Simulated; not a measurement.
Level of theory: DFT PBE, scalar-relativistic, plane waves, PAW. Settings: cutoff 420 eV, Γ-centred meshes spaced at most about 0.3 Å⁻¹, and about 0.25 Å⁻¹ or finer for metals (2π included), Gaussian smearing. No spin polarisation.

Each guess is relaxed in cell and atoms at zero pressure, on a coarse mesh first where it starts far from rest and then on a converged one. The steps can't lower the symmetry of the start, but it can rise. Energies are static (0 K, no zero-point motion).

Two unrelaxed guesses for Ga2GeSe2:

A.

```xyz
5
Lattice="4.6208 0.0000 0.0000 -2.3104 4.0017 0.0000 0.0000 0.0000 6.7026" Properties=species:S:1:pos:R:3 pbc="T T T"
Ga    0.0000    2.6678    6.3352
Ga    2.3104    1.3339    0.3674
Ge    0.0000    0.0000    3.3513
Se    0.0000    2.6678    3.0296
Se    2.3104    1.3339    3.6730
```

B.

```xyz
5
Lattice="4.2994 0.0000 0.0000 0.0000 4.3620 0.0000 0.0000 0.0000 7.0685" Properties=species:S:1:pos:R:3 pbc="T T T"
Ga    0.9644    2.1810    3.5342
Ga    3.3351    2.1810    3.5342
Ge    0.0000    0.0000    3.5342
Se    0.0000    1.1430    0.0000
Se    0.0000    3.2190    0.0000
```

Problem. Which guess leads to the lower structure, and by how much?

Solution. A ends lower, by 0.37 eV/atom. A: P-3m1 at 24.8 Å³/atom → P-3m1 at 25.6 Å³/atom; B: Pmmm at 26.5 Å³/atom → Pmmm at 28.9 Å³/atom. Counting Ge or Se atoms around Ga (for each partner element, those within 1.25 times its shortest distance or 1.15 times the sum of covalent radii, where it is the nearest in units of that sum or under 1.3; the shortest distance is added where it exceeds 1.18 times the sum of covalent radii), the end of A has Ga 1 and the end of B has Ga 6 from 3.1 Å. End of A. Conventional cell: a = 4.090 Å, c = 8.851 Å. Around Ga lie 1 Se at 2.39 Å and 3 Ga at 2.59 Å; Ge is surrounded by 6 Se at 2.80 Å; Se is surrounded by 1 Ga at 2.39 Å and 3 Ge at 2.80 Å. End of B. Conventional cell: a = 4.847 Å, b = 5.309 Å, c = 5.606 Å. Around Ga lie 2 Ga at 2.65–2.66 Å, 4 Se at 3.09 Å and 2 Ge at 3.10 Å; around Ge lie 4 Se at 2.81 Å and 4 Ga at 3.10 Å; Se has 2 Se at 2.78–2.83 Å, 2 Ge at 2.81 Å and 4 Ga at 3.09 Å.

Ends held by symmetry can be saddle points. Neither end is the lowest form computed: that has space group P-3m1 (No. 164) and lies 0.30 eV/atom below the better end. Some structure types and database cells were kept out of the candidates from the start, so a known form may be missing.
